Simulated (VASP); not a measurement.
A run of VASP 6.6.1:

INCAR

```
PREC = Accurate ; ENCUT = 520
EDIFF = 1E-7 ; ISMEAR = 0
SIGMA = 0.1 ; LREAL = F
LASPH = T ; NELM = 100
ALGO = Fast ; ISIF = 2
LWAVE = F ; LCHARG = F
GGA = PE ; NBANDS = 46
```

Contents of KPOINTS:

```
regular mesh
0
Gamma
  10 10 4
```

POSCAR

```
GaP
1.0
    2.4615549642     -2.3693075966      0.0253794865
    2.4615549642      2.3693075966      0.0253794865
   -1.9964976066      0.0000000000      9.2563523508
Ga P
4 4
Direct
    0.0490177687      0.0490177687      0.3669766796
    0.9509822313      0.9509822313      0.6330233204
    0.2539244822      0.2539244822      0.1194485431
    0.7460755178      0.7460755178      0.8805514569
    0.5566656971      0.5566656971      0.3925042525
    0.4433343029      0.4433343029      0.6074957475
    0.7535024245      0.7535024245      0.1353044767
    0.2464975755      0.2464975755      0.8646955233
```

Potentials or basis: VASP PAW PBE potentials, release 64 (Ga_d, P).

Run with:

```bash
$ cat potpaw_PBE.64/Ga_d/POTCAR potpaw_PBE.64/P/POTCAR > POTCAR
$ mpirun -np 1 vasp_std > vasp.out
```

Hardware: 1 thread of Intel(R) Xeon(R) Platinum 8259CL CPU @ 2.50GHz (Skylake/Cascade Lake) (shared host).

Q: How long does it take, and how much memory?

A: Wall time 11 min on 1 thread of Intel(R) Xeon(R) Platinum 8259CL CPU @ 2.50GHz (Skylake/Cascade Lake), with other jobs on the host, peak memory 0.52 GiB. Counts: scf iterations 16, k points 117.
